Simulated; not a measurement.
An input:

```yaml
crystal:
  lattice:
    - [3.5312256822, 0.0, 0.0]
    - [-1.7656128411, 3.0581311473, 0.0]
    - [0.0, 0.0, 5.7905705698]
  atoms:
    - { symbol: Bi, position: [0.3333333333, 0.6666666667, 0.25] }
    - { symbol: Bi, position: [0.6666666667, 0.3333333333, 0.75] }
hamiltonian:
  xc: pbesol
  pseudopotentials:
    kind: paw
    paw:
      Bi: "pseudopotentials/Bi.paw"
basis:
  ecutwfc: 420
  fft_grid_basis: typed
kpoints:
  mp_grid: { grid: [12, 12, 6], shift: [0, 0, 0] }
magnetization:
  spin_polarized: false
scf:
  occupations: { method: fermi_dirac, width: 0.1 }
  lower_state_search: "off"
output:
  stress: true
  write_density: true
  write_potential: true
  elf: true
  volumetric_format: npy
```

and its output:

```
Warning: the record states the generating functional pbe (its physics header spells it `PBE`), which answers neither for hamiltonian.xc's functional nor for the pbesol family's — results may be inconsistent (PPs are generated against a specific XC)
Engine: dft, x86_64-unknown-linux-gnu
Pseudopotentials: kind: paw
Pseudopotential: Bi, paw, valence charge 15, recommended cutoff 420 eV (normal) 
Functional definition: PBEsol
  exchange = pbesol_x
  correlation = pbesol_c
Crystal: 2 atoms, lattice volume = 62.532 Å³
Basis set: ecut = 420 eV, 1225 PW (Γ)
Bands: 19, of which v1, the nominal top of the filled ones, is band 15 counted from 1 (14 counted from 0)
Symmetry: 24 space group operations
Space group: P63/mmc (ITA 194), of the structure as read, at distance tolerance 4.0e-5 Å
k-points: 76 of 864
Non-local potential: Bi, projectors of the file, l = 0: 2, l = 1: 2, l = 2: 2, l = 3: 2
PAW form: soft (Blöchl's): semilocal exchange-correlation on the pseudo side does not see the compensation charge
PAW frozen core: Bi, regenerated for the run's functional, and the local potential with it (the file was generated under x = pbe(κ = 0.804, μ = 0.2195149727645171), c = pbe(β = 0.06672455060314922))
PAW one-centre angular grid: Bi, 590 points (default); XC on 64 Gauss nodes
Initial density: superposition of atomic densities (neutral atoms: chi_scale 0, normalization atom), corrected by the library's trained network
Initial wavefunctions: pseudopotential atomic-orbital guess
Functional: x = pbesol(κ = 0.804, μ = 0.12345679012345678), c = pbesol(β = 0.046)
SCF iter   1: F=—  HF=-24483.833466 eV  |F-HF|=—  |Δ(HF+E_count)|=         —  Δρ=1.23e-3  dr2=7.35e-4  ethr=1.77e-3  ⟨swp⟩=5.6  Hψ=6666  notcnv=0
SCF iter   2: F=—  HF=-24483.832226 eV  |F-HF|=—  |Δ(HF+E_count)|=   1.24e-3  Δρ=8.97e-4  dr2=4.03e-4  ethr=2.45e-6  ⟨swp⟩=2.4  Hψ=3135  notcnv=0
SCF iter   3: F=—  HF=-24483.832292 eV  |F-HF|=—  |Δ(HF+E_count)|=   6.53e-5  Δρ=4.40e-4  dr2=7.44e-5  ethr=1.34e-6  ⟨swp⟩=2.0  Hψ=2568  notcnv=0
SCF iter   4: F=—  HF=-24483.832269 eV  |F-HF|=—  |Δ(HF+E_count)|=   2.29e-5  Δρ=2.94e-4  dr2=3.35e-5  ethr=2.48e-7  ⟨swp⟩=1.5  Hψ=1868  notcnv=0
SCF iter   5: F=—  HF=-24483.832254 eV  |F-HF|=—  |Δ(HF+E_count)|=   1.53e-5  Δρ=6.09e-5  dr2=1.54e-6  ethr=1.12e-7  ⟨swp⟩=2.0  Hψ=2567  notcnv=0
SCF iter   6: F=—  HF=-24483.832253 eV  |F-HF|=—  |Δ(HF+E_count)|=   4.05e-7  Δρ=3.34e-5  dr2=4.46e-7  ethr=5.14e-9  ⟨swp⟩=2.0  Hψ=2565  notcnv=0
SCF iter   7: F=-24483.832253 eV  HF=-24483.832253 eV  |F-HF|=2.88e-8  |Δ(HF+E_count)|=   2.23e-7  Δρ=8.16e-6  dr2=2.74e-8  ethr=3.33e-10  ⟨swp⟩=8.1  Hψ=10192  notcnv=0
SCF 1 converged in 7 iterations: F = -24483.832253 eV  dr2 = 2.74e-8
SCF converged after 7 iterations
Free energy (F): -24483.832253 eV
Harris-Foulkes:  -24483.832253 eV  (|F-HF|=2.88e-8)
Internal energy: -24483.795575 eV  (E = F + TS)
E sigma→0 (E₀):  -24483.813914 eV
Entropy (-TS):   -0.036678 eV (-18.339 meV/atom)
Fermi energy:    11.579485 eV
--- Per-component energies (eV) ---
  E_band       = -169.982213
  E_kinetic    = 604.113518
  E_local      = -2809.326824  (includes V_loc(G=0)·N_el)
  E_nonlocal   = 1123.947101
  E_hartree    = 886.961490
  E_xc         = -300.614347
  E_vxc        = -288.309252  (∫ρ·V_xc dr)
  E_paw        = -21018.765234  (= ΣΔE_a)
  E_vpaw       = -574.337708  (= ΣTr[D̂ρ^β])
  E_aug_tail   = -0.000912  (compensation charges beyond the density's cutoff)
  E_ewald      = -2970.289873
  E_core_change = 0.179504  (= ΣΔE_core)
  E_smearing   = -0.036678  (= −TS)
  E_closure    = -0.000000  (closes the sum)
  Σ components = -24483.832253   (vs F -24483.832253, Δ=0.00e0)
--- Stress (GPa, compression-positive) ---
       -2.555618       0.000000       0.000000
        0.000000      -2.555618      -0.000000
        0.000000      -0.000000      -1.668550
  P = ⅓ Tr σ = -2.2599 GPa (-22.599 kbar)
--- Band table (eV; the first three rows and the last of 76) ---
  k-point 0: bands = ["-11.4384", "-11.4295", "-11.4194", "-11.4194", "-11.4109", "-11.4109", "-11.3888", "-11.3888", "-11.3012", "-11.3012", "-1.9895", "0.8208", "6.3023", "14.9477", "14.9477", "16.4766", "16.4766", "16.5188", "18.5768"]
  k-point 1: bands = ["-11.4375", "-11.4298", "-11.4245", "-11.4245", "-11.4137", "-11.4137", "-11.3772", "-11.3772", "-11.3048", "-11.3048", "-1.8711", "0.4796", "6.9102", "15.0396", "15.0396", "15.1114", "16.3664", "16.3664", "18.6757"]
  k-point 2: bands = ["-11.4351", "-11.4307", "-11.4289", "-11.4289", "-11.4204", "-11.4204", "-11.3553", "-11.3553", "-11.3156", "-11.3156", "-1.5205", "-0.2374", "8.4209", "12.7480", "15.2989", "15.2989", "16.0675", "16.0675", "18.9772"]
  k-point 75: bands = ["-11.4411", "-11.4411", "-11.3877", "-11.3877", "-11.3517", "-11.3517", "-11.3500", "-11.3500", "-11.2972", "-11.2972", "1.7094", "1.7094", "7.8001", "7.8001", "8.7822", "8.7822", "14.3256", "14.3256", "18.8255"]
```

Timing: the PBEsol equation of state behind this (2 atoms in its input) took 2.1 s of wall time on 2 threads (processor not recorded). The program was a development build.
